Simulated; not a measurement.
Space group P-3m1 (No. 164). a = 3.439 Å, b = 3.439 Å, c = 25.266 Å, α = 90.00°, β = 90.00°, γ = 120.00°
| atom | site | symmetry | x | y | z |
| --- | --- | --- | --- | --- | --- |
| Si | 2c | 3m. | 0.0000 | 0.0000 | 0.9535 |
| P | 2d | 3m. | 0.6667 | 0.3333 | 0.9119 |
| P | 2d | 3m. | 0.3333 | 0.6667 | 0.7384 |
| P | 2c | 3m. | 0.0000 | 0.0000 | 0.6925 |
| P | 2d | 3m. | 0.6667 | 0.3333 | 0.6180 |
| P | 2d | 3m. | 0.3333 | 0.6667 | 0.5720 |

Equation of state of this SiP5 structure (not necessarily the ground state), with shape and atoms relaxed at each volume where symmetry leaves them free. It has no gap at any of these volumes. The calculation used DFT PBE, scalar-relativistic, plane waves, PAW.

Plane waves to 420 eV, a k mesh through Γ of 12×12×2 on the computed 12-atom cell and Gaussian smearing (0.10 eV); no spin polarisation.

| V (Å³/atom) | E − E(largest V) (meV/atom) | P (GPa) |
| --- | --- | --- |
| 18.979 | 7.64 | 1.51 |
| 19.626 | 3.02 | 0.81 |
| 20.273 | 0.68 | 0.36 |
| 20.920 | -0.28 | 0.12 |
| 21.567 | -0.52 | 0.02 |
| 22.214 | -0.42 | -0.02 |
| 22.861 | -0.26 | -0.05 |
| 23.724 | 0.00 | -0.09 |

**Question.** Fit a third-order Birch–Murnaghan equation, E = E0 + (9V0B0/16)·[(x − 1)³B0' + (x − 1)²(6 − 4x)] with x = (V0/V)^(2/3), to E(V).

**Answer.** V0 = 21.52 Å³/atom, B0 = 3 GPa, B0' = 27.7. B0' is unusual or poorly fixed by this range.

The cell holds layers, chains or molecules and no dispersion correction was added, so their binding is poorly described.

The slope of the tabulated pressures gives B = 2 GPa at V0, so the fit is only rough here.

The cell was found from a proposed guess, not taken from experiment.

Time and hardware: of two of the runs behind this (PBE cell relaxation; inputs of 12 atoms), the shorter needed 1.7 min of wall time and the longer 1.9 min, on one thread of Intel Xeon at 2.5 GHz (Skylake/Cascade Lake). Launch command: `dft run input.yaml --threads 1 --pin off --max-ram 2560MiB --backend cpu --events-out ev --progress --plain --runs-dir out`. The hosts were shared, so the times are rough. The program was a development build.
